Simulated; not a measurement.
# CsCl: a single-point run

The task is a single-point run on CsCl. The structure is shown as the input types it.

Computed with an electronic-structure code (density functional or hybrid calculation with the settings of its input, plane waves (as first typed), unless a step's input says otherwise).

3 further runs of the same task are left out: 1 for a known fault of the program, 2 that didn't finish.

## Step 1: The system as given

Symmetry: Pm-3m, No. 221, cubic system. The conventional cell has a = 4.141 Å, b = 4.141 Å, c = 4.141 Å, α = 90.00°, β = 90.00°, γ = 90.00°. Cs (site symmetry m-3m) has 8 Cl at 3.59 Å as nearest neighbours. Cl (site symmetry m-3m) is surrounded by 8 Cs at 3.59 Å.

Structure file:

```
Cs Cl
1.0
     4.14068    0.00000    0.00000
     0.00000    4.14068    0.00000
     0.00000    0.00000    4.14068
Cs Cl
1 1
Direct
  0.00000 0.00000 0.00000
  0.50000 0.50000 0.50000
```

## Step 2: Input and run

File input.yaml:

```yaml
crystal:
  lattice:
    - [4.140675878, 0.0, 0.0]
    - [0.0, 4.140675878, 0.0]
    - [0.0, 0.0, 4.140675878]
  atoms:
    - { symbol: Cs, position: [0.0, 0.0, 0.0] }
    - { symbol: Cl, position: [0.5, 0.5, 0.5] }
kpoints:
  mp_grid: { grid: [1, 1, 1] }
hamiltonian:
  xc: pbesol
scf:
  occupations: { method: fixed }
  n_extra_bands: 4
output:
  forces: true
  stress: true
  eigenvalues: true
```

Command:

```
dft run input.yaml --threads 4 --pin off --max-ram 3686MiB --backend cpu --events-out ev --progress --plain --runs-dir out
```

Q: Will this input give a usable result? If not, why, and what should change?

This run ends as converged. It gives a pressure of 19 GPa, which is large; a structure far from rest gives such values too, whatever the setting.

Look at the input: kpoints.mp_grid.grid is [1, 1, 1]. One k-point can't sample the Brillouin zone of so small a cell.

To check: set kpoints.mp_grid.grid to [4, 4, 4].

Of two timed runs behind this (inputs of 2 atoms), the shorter needed 0.27 s of wall time and the longer 0.41 s, on 4 threads (processor not recorded). Of these: PBEsol single point, 0.41 s. The program was a development build.
